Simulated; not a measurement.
# RaTe (NiAs-type structure)

Method: PBE, scalar-relativistic; no spin polarisation; PAW, 600 eV, Γ-centred 6×6×4 mesh, 0.05 eV Gaussian smearing; PAW files: the program's generated set soft_2.

```
Ra Te
1.0
     5.03370    0.00000    0.00000
    -2.51685    4.35932    0.00000
     0.00000    0.00000    8.82150
Ra Te
2 2
Direct
  0.00000 0.00000 0.00000
  0.00000 0.00000 0.50000
  0.33333 0.66667 0.25000
  0.66667 0.33333 0.75000
```

This is a trial structure: the heavier alkaline earths' oxides and chalcogenides take the rock-salt structure.

The geometry was relaxed with PBE and stays fixed; the gap of the first row includes a band path, the others are on their meshes. A negative pressure means that the level wants a smaller cell.

```tsv
level	k-mesh	gap (eV)	P (GPa)	rough cost (core-min)
PBE	6×6×4	1.99	0.0	–
r²SCAN	6×6×4	2.38	-0.1	1.4
PBEsol	6×6×4	1.90	-1.4	0.8
```

**Question.** And under LDA (6×6×4): gap, pressure?

**Answer.** Gap 1.85 eV, pressure -2.2 GPa; cost roughly 50 core-seconds.

**Question.** What do the gap and the pressure become under PBE with spin–orbit coupling (6×6×4)?

**Answer.** Gap 1.72 eV, pressure -0.1 GPa; cost about 5 core-minutes.

**Why the levels differ.**

To first order a pressure P at this geometry moves the equilibrium volume by ΔV/V ≈ P/B0, with B0 = 26 GPa from PBE's equation of state: PBE with spin–orbit coupling −0.09/25.6 = −0.3 %, about 48.2 Å³/atom; PBEsol −1.36/25.6 = −5.3 %, about 45.8 Å³/atom; LDA −2.20/25.6 = −8.6 %, about 44.2 Å³/atom (from 48.39). These are estimates, not relaxations, and those over 6 % overshoot where the cell shrinks, since it stiffens.

The pressures rise from LDA over PBEsol to PBE. The gradient terms favour an uneven density and so weaken the binding; PBEsol's are smaller than PBE's, and LDA has none.

Spin–orbit coupling narrows the gap on the mesh by 0.28 eV: it mixes and splits the levels near the band edges, and the outer parts move into the gap.

Semilocal functionals underestimate band gaps, commonly by a third or more.

Pressures are a third of the stress tensor's trace; costs are rough, on shared cores.
